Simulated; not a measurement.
## LaZr₄O₃: a bulk modulus from differences

The cell was found from a proposed guess, not taken from experiment.

Theory: DFT PBE, scalar-relativistic, plane waves, PAW. Plane waves to 420 eV, a 12×12×4 mesh through Γ for the 8-atom cell and 0.10 eV Gaussian smearing; no spin polarisation.

```
La Zr O
1.0
     3.32667    0.00000    0.00000
    -1.66334    2.88098    0.00000
     0.00000    0.00000   13.63515
La Zr O
1 4 3
Direct
  0.00000 0.00000 0.00000
  0.33333 0.66667 0.59570
  0.66667 0.33333 0.40430
  0.33333 0.66667 0.21542
  0.66667 0.33333 0.78458
  0.00000 0.00000 0.50000
  0.33333 0.66667 0.87840
  0.66667 0.33333 0.12160
```

The cell was set to several volumes, with shape and atoms relaxed at each where symmetry leaves them free. Pressure is positive in compression, and energies count from the lowest row. No row has a gap on its mesh.

```
row  V (Å³/atom)  P (GPa)  ΔE (meV/atom)
  1       14.375    24.69          135.3
  2       14.865    17.01           71.9
  3       15.355        ?              ?
  4       15.845     4.82            7.2
  5       16.335     0.02            0.0
  6       16.825    -4.07            6.4
  7       17.315    -7.56           24.4
  8       17.969   -11.41           63.4
```

Question: Find B = −V·ΔP/ΔV from rows 4 and 6 and from rows 1 and 2, and from the two its slope B′ and its value B0 at zero pressure.

Answer: Rows 4 and 6 give −(15.845 + 16.825)/2 × (-4.07 − (4.82))/(16.825 − 15.845) = 148.2 GPa at a mean pressure of 0.38 GPa. Rows 1 and 2 give −(14.375 + 14.865)/2 × (17.01 − (24.69))/(14.865 − 14.375) = 229.1 GPa at a mean pressure of 20.85 GPa. So B′ = (229.1 − 148.2)/(20.85 − (0.38)) = 3.95 and B0 = 148.2 − 3.95 × (0.38) = 146.7 GPa. A third-order Birch–Murnaghan fit to all the energies gives B0 = 147.2 GPa and B′ = 4.2.

Question: Estimate the pressure and energy of row 3.

Answer: From row 5, V0 = 16.335 × (1 + (0.02)/146.7) = 16.337 Å³/atom. Murnaghan's form P = (B0/B′)·[(V0/V)^B′ − 1] gives (146.7/3.95) × [(16.337/15.355)^3.95 − 1] = 10.30 GPa; the computed pressure is 10.44 GPa, so the estimate is off by -0.14 GPa. The work of compression from row 4, with the mean of the two pressures, gives ΔE = 7.2 + (10.30 + 4.82)/2 × (15.845 − 15.355)/160.2 × 1000 = 30.3 meV/atom (1 eV/Å³ = 160.2 GPa); the computed value is 30.2 meV/atom.

An odd number of electrons in the primitive cell allows no gap without spin; a larger cell or a magnetic state could open one. All volumes keep the k mesh of the relaxed cell. A later test with randomly moved atoms came back to the same energy, though modes that don't fit the test's cell weren't probed.

Wall-clock times with 8 atoms in the input, where recorded: PBE cell relaxation (2 runs), 30 to 88 s each; PBE fixed-volume relaxation (7 runs), 84 s to 1.9 min each. They ran on one thread of Intel Xeon 6975P-C (Granite Rapids). Launch command: `dft run input.yaml --threads 1 --pin off --max-ram 2560MiB --backend cpu --events-out ev --progress --plain --runs-dir out`. Each time covers all that its run computed. The hosts were shared, so the times are rough. The program was a development build.
